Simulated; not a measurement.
## Structures of Sb3P2: which is lowest?

Plane-wave DFT with scalar-relativistic PAW potentials, cutoff 420 eV, Γ-centred meshes chosen by cell and gap, Gaussian smearing with energies taken to zero width. Every cell was relaxed (cell and atoms) in a run of its own, within the symmetry of its start. Functional: PBE.

Relaxed structures (starts from databases or built by putting these elements on another compound's sites):
A. Pn-3m, 10 atoms in the computed cell, a = 6.573 Å; sites (symmetry × multiplicity) Sb -42.m × 6, P .-3m × 4; start: built
B. R-3m, 5 atoms in the computed cell, a = 4.032 Å, c = 25.286 Å; sites (symmetry × multiplicity) Sb -3m × 3 + 3m × 6, P 3m × 6; start: built

Q: Rank them by energy. Could pressure change the order?

A:
```csv
structure,group,E − E(lowest) (meV/atom),V (Å³/atom),gap on mesh (eV)
B,R-3m,0.0,23.73,0.00
A,Pn-3m,302,28.40,0.00
```

B is lowest, 302 meV/atom under A. The lowest is also the densest of these, so pressure wouldn't bring one of the others in at first order. Other structures may lie lower than all of these, and vibrations aren't counted.

Spin-orbit coupling is left out, which matters for the bands of heavy elements.

Of two timed runs behind this (PBE cell relaxation; inputs of 5 to 10 atoms), the shorter needed 3.8 min of wall time and the longer 6.5 min, on one thread of Arm Neoverse N1. Launch command: `dft run input.yaml --threads 1 --pin off --max-ram 2560MiB --backend cpu --events-out ev --progress --plain --runs-dir out`. The hosts were shared with other jobs. The program was a development build.
